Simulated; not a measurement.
**Settings compared: KCF₂**

The input file (plane waves):

```yaml
crystal:
  lattice:
    - [-2.90107537, 2.91840552, 3.57531822]
    - [2.66915028, -2.86654433, 3.33903737]
    - [3.05456132, 3.02002928, -3.53213827]
  atoms:
    - { symbol: K, position: [0.264474, 0.270887, 0.020439] }
    - { symbol: K, position: [0.747225, 0.755414, 0.00893] }
    - { symbol: C, position: [0.47947, 0.976511, 0.479542] }
    - { symbol: C, position: [0.991079, 0.487565, 0.48165] }
    - { symbol: F, position: [0.645218, 0.148767, 0.795159] }
    - { symbol: F, position: [0.156502, 0.366699, 0.511145] }
    - { symbol: F, position: [0.36508, 0.856911, 0.204595] }
    - { symbol: F, position: [0.854502, 0.639857, 0.483437] }
kpoints:
  mp_grid: { grid: [4, 4, 4], shift: [0.0, 0.0, 0.5] }
magnetization:
  spin_polarized: false
scf:
  occupations: { method: fermi_dirac }
hamiltonian:
  pseudopotentials: { kind: paw }
  xc: pbe
basis:
  ecutwfc: 420
output:
  forces: true
  stress: true
  eigenvalues: true
```

Launch command:

```bash
dft run input.yaml --threads 1 --pin off --max-ram 2560MiB --backend cpu --events-out ev --progress --plain --runs-dir out
```

Origin of the cell: a known structure type with other elements, at an estimated volume, so it need not be a known compound.

The smearing width isn't typed, so it takes its default of 0.1 eV.

Output of this run (shortened):

```
Pseudopotentials: kind: paw
Pseudopotential: K, paw, valence charge 9, recommended cutoff 420 eV (normal), K.paw
Pseudopotential: C, paw, valence charge 4, recommended cutoff 420 eV (normal), C.paw
Pseudopotential: F, paw, valence charge 7, recommended cutoff 420 eV (normal), F.paw
Functional definition: PBE
  exchange = pbe_x(kappa = kappa, mu = beta*pi^2/3)
  correlation = pbe_c(beta = beta)
Crystal: 8 atoms, lattice volume = 117.287 Å³
Basis set: ecut = 420 eV, 2295 PW (Γ), exchange–correlation on 80×72×80 points (8 copies of the dense FFT grid, shifted against one another)
Bands: 35, of which v1, the nominal top of the filled ones, is band 27 counted from 1 (26 counted from 0)
Symmetry: 1 space group operations
Space group: P1 (ITA 1), of the structure as read, at distance tolerance 4.9e-5 Å
[… 7 lines left out …]
Initial density: superposition of atomic densities (neutral atoms: chi_scale 0, normalization atom), corrected by the library's trained network
Functional: x = pbe(κ = 0.804, μ = 0.219515), c = pbe(β = 0.066725)
SCF iter   1: F=—  HF=-6791.757367 eV  Δρ=4.87e-2  dr2=5.70e0  defer=2
SCF iter   2: F=—  HF=-6791.716777 eV  Δρ=5.69e-2  dr2=7.32e0  defer=9
SCF iter   3: F=—  HF=-6791.461049 eV  Δρ=1.85e-2  dr2=7.71e-1  defer=9
SCF iter   4: F=—  HF=-6791.452231 eV  Δρ=4.00e-3  dr2=2.25e-2  defer=9
SCF iter   5: F=—  HF=-6791.451654 eV  Δρ=3.22e-3  dr2=2.26e-2  defer=12
[… 6 lines left out …]
SCF iter  12: F=—  HF=-6791.451128 eV  Δρ=4.05e-5  dr2=1.96e-6  defer=13
SCF iter  13: F=—  HF=-6791.451128 eV  Δρ=2.45e-5  dr2=7.38e-7  defer=13
SCF iter  14: F=—  HF=-6791.451128 eV  Δρ=1.87e-5  dr2=4.26e-7  defer=13
SCF iter  15: F=—  HF=-6791.451128 eV  Δρ=1.37e-5  dr2=2.23e-7  defer=13
SCF iter  16: F=-6791.451128 eV  HF=-6791.451128 eV  Δρ=3.96e-6  dr2=2.45e-8
SCF 1 converged in 16 iterations: F = -6791.451128 eV  dr2 = 2.45e-8
SCF converged after 16 iterations
Free energy (F): -6791.451128 eV
Harris-Foulkes:  -6791.451128 eV  (|F-HF|=1.47e-8)
Internal energy: -6791.204225 eV  (E = F + TS)
E sigma→0 (E₀):  -6791.327676 eV
Entropy (-TS):   -0.246903 eV (-30.863 meV/atom)
Fermi energy:    7.724257 eV
--- Per-component energies (eV) ---
  E_band       = -453.645694
  E_kinetic    = 1533.972238
  E_local      = -4070.712514  (includes V_loc(G=0)·N_el)
  E_nonlocal   = 378.357834
  E_hartree    = 1448.914010
  E_xc         = -682.562247
  E_vxc        = -854.209805  (∫ρ·V_xc dr)
  E_paw        = -2567.235192  (= ΣΔE_a)
  E_vpaw       = -338.889527  (= ΣTr[D̂ρ^β])
  E_aug_tail   = 0.008310  (compensation charges beyond the density's cutoff)
  E_ewald      = -2831.946664
  E_smearing   = -0.246903  (= −TS)
  Σ components = -6791.451128   (vs F -6791.451128, Δ=0.00e0)
--- Forces (eV/Å), atoms counted from 1 ---
  atom   1  K     -0.126665    -0.077310    -0.175199
  atom   2  K     -0.103778     0.023687     0.316601
  atom   3  C      4.946936     4.789052    -7.314256
  atom   4  C     -5.270182    -3.525894    -6.217308
  atom   5  F      5.243726     5.217543     2.590880
  atom   6  F     -7.043552    13.174123     3.478045
  atom   7  F    -10.161577   -10.177825     4.529178
  atom   8  F     12.515064    -9.423386     2.792036
  max |Σ_I F_I| component: 2.77e-5 eV/Å
--- Stress (GPa, compression-positive) ---
       44.742524      -5.567178      -1.393776
       -5.567179      50.703001      -0.691140
       -1.393778      -0.691138       6.930331
  P = ⅓ Tr σ = 34.1253 GPa (341.253 kbar)
```

The same input was run again with these changes:

1. `crystal.symmetry` default → { detect: false }; `hamiltonian.xc` pbe → revpbe
2. `accuracy` default → high
3. `scf.occupations.method` fermi_dirac → gaussian; `scf.occupations.width` default → 0.1; `accuracy` default → medium
4. `scf.occupations.method` fermi_dirac → cold; `scf.occupations.width` default → 0.001; `kpoints.mp_grid.grid` [4, 4, 4] → [3, 3, 3]

```csv
run,end,SCF iterations,P (GPa),max force component (eV/Å),moment (μB),ΔE(σ→0) (meV/atom)
base,converged,16,34.13,13.174,–,0
1,converged,16,36.66,13.479,–,–
2,converged,21,34.13,13.174,–,0.00
3,converged,13,34.01,13.262,–,3.71
4,converged,14,33.99,13.299,–,2.96
```

Energies are compared only where functional, datasets, charge and starting cell are the same.

Not properties of the system: run 4 (too coarse or loose: `kpoints.mp_grid.grid` = [3, 3, 3]).

Caveats of the base run: no spin, though holes on the anions or broken bonds may carry moments; the given cell is far from equilibrium, with atoms too close or a volume far off; the k mesh is coarse if the cell is a metal.

Run 1: forces of this functional can be a tenth off on datasets made under PBE.

The base run ran for 15 s on 1 thread of Arm Neoverse V2, with other jobs on the host, peak memory 0.37 GiB, from the program's own first density.
